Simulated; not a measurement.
## Cd₂TeO: from a guess to a relaxed structure

Theory: DFT PBE, scalar-relativistic, plane waves, PAW. Cutoff 420 eV, Gaussian smearing, Γ-centred meshes. Cell and atoms relax first on a coarse mesh, the cell is then made exact in the group found at 0.06 to 0.08 Å, and last on a converged mesh; the steps can't lower the symmetry of their start. No spin polarisation.

This trial cell of Cd₂TeO was written down by chemical analogy (I-42d, No. 122). Its size is a guess.

```cif
data_structure
_symmetry_space_group_name_H-M 'P 1'
_symmetry_Int_Tables_number 1
_cell_length_a 6.8422
_cell_length_b 6.8422
_cell_length_c 6.8422
_cell_angle_alpha 131.780
_cell_angle_beta 131.780
_cell_angle_gamma 70.577
_cell_volume 174.52
loop_
_atom_site_label
_atom_site_type_symbol
_atom_site_fract_x
_atom_site_fract_y
_atom_site_fract_z
_atom_site_occupancy
Cd1 Cd 0.19500 0.12500 0.57000 1
Cd2 Cd 0.55500 0.62500 0.43000 1
Cd3 Cd 0.87500 0.44500 0.07000 1
Cd4 Cd 0.37500 0.80500 0.93000 1
Te1 Te 0.00000 0.00000 0.00000 1
Te2 Te 0.75000 0.25000 0.50000 1
O1 O 0.50000 0.50000 0.00000 1
O2 O 0.25000 0.75000 0.50000 1
```

The zero of energy is the elements' standard structures at the same level (O₂ as a molecule); no fitted shifts are applied.

Question: What does it relax into?

Answer: The symmetry stays I-42d (No. 122). The volume per atom grows by 12.6 %, from 21.8 to 24.6 Å³. The shortest distance goes from 2.22 Å (Cd–O) to 2.25 Å (Cd–O). Conventional cell: a = 5.884 Å, c = 11.357 Å. Around Cd lie 2 O at 2.25 Å and 2 Te at 2.86 Å; Te has 4 Cd at 2.86 Å; O is surrounded by 4 Cd at 2.25 Å.

```
Cd Te O
1.0
    -2.94178    2.94178    5.67874
     2.94178   -2.94178    5.67874
     2.94178    2.94178   -5.67874
Cd Te O
4 2 2
Cartesian
  1.4709 2.0037 -1.4197
  1.4709 0.9381 4.2591
  -0.9381 1.4709 7.0984
  3.8799 1.4709 1.4197
  0.0000 0.0000 0.0000
  0.0000 2.9418 2.8394
  0.0000 0.0000 5.6787
  2.9418 0.0000 2.8394
```

Question: How does it come out in energy, and is it a metal?

Answer:

- Formation energy: −0.65 eV/atom
- Gap on the 8×8×8 mesh of the 8-atom cell: 0 eV (the bands overlap slightly)

The last run used Gaussian smearing of 0.10 eV. These runs have no spin–orbit coupling, which can matter for Te. The zero gap may come from the functional, which often closes small gaps. The reference form of Te is held partly by dispersion forces, which this level lacks. A later test with randomly moved atoms came back to the same energy, though modes that don't fit the test's cell weren't probed. Another cell of the same search, in Pna2_1, lies 25 meV/atom lower, so this cell isn't the stable form at this level.

Run times: 3 of the runs behind this (PBE cell relaxation; inputs of 8 to 16 atoms) took 41 s to 9.1 min of wall time each, on one thread of Intel Xeon at 2.7 GHz. Launch command: `dft run input.yaml --threads 1 --pin off --max-ram 2560MiB --backend cpu --events-out ev --progress --plain --runs-dir out`. The hosts were shared, and the program was a development build.
